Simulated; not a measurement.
**Time and memory for KLiB2H8**

```yaml
crystal:
  lattice:
    - [7.91337, 0.0, 0.0]
    - [0.0, 4.49067, 0.0]
    - [0.0, 0.0, 13.84396]
  atoms:
    - { symbol: K, position: [0.332222642, 0.25, 0.8732783851] }
    - { symbol: K, position: [0.167777358, 0.75, 0.3732783851] }
    - { symbol: K, position: [0.832222642, 0.25, 0.6267216149] }
    - { symbol: K, position: [0.667777358, 0.75, 0.1267216149] }
    - { symbol: Li, position: [0.201744596, 0.25, 0.1419632816] }
    - { symbol: Li, position: [0.298255404, 0.75, 0.6419632816] }
    - { symbol: Li, position: [0.701744596, 0.25, 0.3580367184] }
    - { symbol: Li, position: [0.798255404, 0.75, 0.8580367184] }
    - { symbol: B, position: [0.2432537213, 0.25, 0.5513790882] }
    - { symbol: B, position: [0.2567462787, 0.75, 0.0513790882] }
    - { symbol: B, position: [0.7432537213, 0.25, 0.9486209118] }
    - { symbol: B, position: [0.7567462787, 0.75, 0.4486209118] }
    - { symbol: B, position: [0.9422486567, 0.25, 0.2401533156] }
    - { symbol: B, position: [0.5577513433, 0.75, 0.7401533156] }
    - { symbol: B, position: [0.4422486567, 0.25, 0.2598466844] }
    - { symbol: B, position: [0.0577513433, 0.75, 0.7598466844] }
    - { symbol: H, position: [1.0054122905, 0.4758920477, 0.2059857714] }
    - { symbol: H, position: [0.4945877095, 0.5241079523, 0.7059857714] }
    - { symbol: H, position: [0.5054122905, 0.0241079523, 0.2940142286] }
    - { symbol: H, position: [-0.0054122905, 0.9758920477, 0.7940142286] }
    - { symbol: H, position: [-0.0054122905, 0.5241079523, 0.7940142286] }
    - { symbol: H, position: [0.5054122905, 0.4758920477, 0.2940142286] }
    - { symbol: H, position: [0.4945877095, 0.9758920477, 0.7059857714] }
    - { symbol: H, position: [1.0054122905, 0.0241079523, 0.2059857714] }
    - { symbol: H, position: [0.3294682905, 0.4689998964, 0.5307474772] }
    - { symbol: H, position: [0.1705317095, 0.5310001036, 0.0307474772] }
    - { symbol: H, position: [0.8294682905, 0.0310001036, 0.9692525228] }
    - { symbol: H, position: [0.6705317095, 0.9689998964, 0.4692525228] }
    - { symbol: H, position: [0.6705317095, 0.5310001036, 0.4692525228] }
    - { symbol: H, position: [0.8294682905, 0.4689998964, 0.9692525228] }
    - { symbol: H, position: [0.1705317095, 0.9689998964, 0.0307474772] }
    - { symbol: H, position: [0.3294682905, 0.0310001036, 0.5307474772] }
    - { symbol: H, position: [0.7910553759, 0.25, 0.2202268101] }
    - { symbol: H, position: [0.7089446241, 0.75, 0.7202268101] }
    - { symbol: H, position: [0.2910553759, 0.25, 0.2797731899] }
    - { symbol: H, position: [0.2089446241, 0.75, 0.7797731899] }
    - { symbol: H, position: [0.2093639482, 0.25, 0.6379136155] }
    - { symbol: H, position: [0.2906360518, 0.75, 0.1379136155] }
    - { symbol: H, position: [0.7093639482, 0.25, 0.8620863845] }
    - { symbol: H, position: [0.7906360518, 0.75, 0.3620863845] }
    - { symbol: H, position: [0.1123168594, 0.25, 0.5037076618] }
    - { symbol: H, position: [0.3876831406, 0.75, 1.0037076618] }
    - { symbol: H, position: [0.6123168594, 0.25, -0.0037076618] }
    - { symbol: H, position: [0.8876831406, 0.75, 0.4962923382] }
    - { symbol: H, position: [0.9613727452, 0.25, 0.3282140771] }
    - { symbol: H, position: [0.5386272548, 0.75, 0.8282140771] }
    - { symbol: H, position: [0.4613727452, 0.25, 0.1717859229] }
    - { symbol: H, position: [0.0386272548, 0.75, 0.6717859229] }
kpoints:
  mp_grid: { grid: [4, 6, 2] }
scf:
  occupations: { method: fermi_dirac, width: 0.02 }
hamiltonian:
  xc: r2scan
  pseudopotentials: { kind: paw }
output:
  forces: true
  stress: true
  populations: true
  efg:
    quadrupole_moments_barn: { K: 0.0603, Li: -0.0401, B: 0.04059, H: 0.00285783 }
    contact_densities: true
```

```sh
dft run input.yaml --threads 1 --pin off --max-ram 3072MiB --backend cpu --events-out ev --progress --plain --runs-dir out
```

It runs on 1 thread of Arm Neoverse V1 (aarch64; 8 cores open to the job, memory cap 3.0 GiB, no GPU), a shared host with a load of 0.4 a core.

Question: Estimate the wall time and the peak memory.

Answer: About 3.9 min of wall time (3.9 min of CPU time) and 2.1 GiB. The run holds 104 valence electrons in 100 bands, about 12495 plane waves a k-point and 24 irreducible k-points, and took 7 SCF iterations. Times on a shared host vary by tens of per cent.
